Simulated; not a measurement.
A relaxed cell of InSbO₄ is given with its symmetry left out. The cell was found from a structure generator's guess, not taken from experiment.

Computed with DFT PBE, scalar-relativistic, plane waves, PAW. Cutoff 420 eV, Γ-centred mesh, Gaussian smearing, no spin polarisation.

```
In Sb O
1.0
     3.89390    0.00000    0.00000
    -1.94695    3.37222    0.00000
     0.00000    0.00000   10.43016
In Sb O
1 1 4
Cartesian
  0.0000 0.0000 5.2151
  0.0000 0.0000 0.0000
  0.0000 2.2481 5.2151
  1.9469 1.1241 5.2151
  0.0000 2.2481 0.0000
  1.9469 1.1241 0.0000
```

Formation energies are uncorrected and refer to the elements' standard structures at the same level (O₂ as a molecule).

Question: What space group does it have?

Answer: P6/mmm (No. 191). Conventional cell: a = 3.894 Å, c = 10.430 Å. Around In lie 6 O at 2.25 Å; Sb has 6 O at 2.25 Å; O on its first site has 3 In at 2.25 Å and 3 O at 2.25 Å; O on its second site has 3 O at 2.25 Å and 3 Sb at 2.25 Å.

Question: How far does it lie from the elements in energy?

Answer: −0.09 eV/atom.

Question: Is it a metal?

Answer: Yes, bands cross the Fermi level on the 12×12×4 mesh.

The last run used a 12×12×4 mesh (in the run's order of axes) for its 6-atom cell and Gaussian smearing of 0.10 eV. Weakly bound directions are ill-defined at this level, which has no dispersion term. These runs have no spin–orbit coupling, which can matter for Sb. Symmetry constrained the relaxation, so the result can be a saddle point. Another cell of InSbO4 relaxed alike, in Cmmm, lies 1.34 eV/atom lower, so this cell isn't the stable form at this level.

Wall-clock times with 6 atoms in the input, where recorded: PBE single point, 4.3 s; PBE cell relaxation (4 runs), 34 s to 11 min each. They ran on one thread of Arm Neoverse V1. Launch command: `dft run input.yaml --threads 1 --pin off --max-ram 2560MiB --backend cpu --events-out ev --progress --plain --runs-dir out`. This isn't a like-for-like benchmark. The hosts were shared, and the program was a development build.
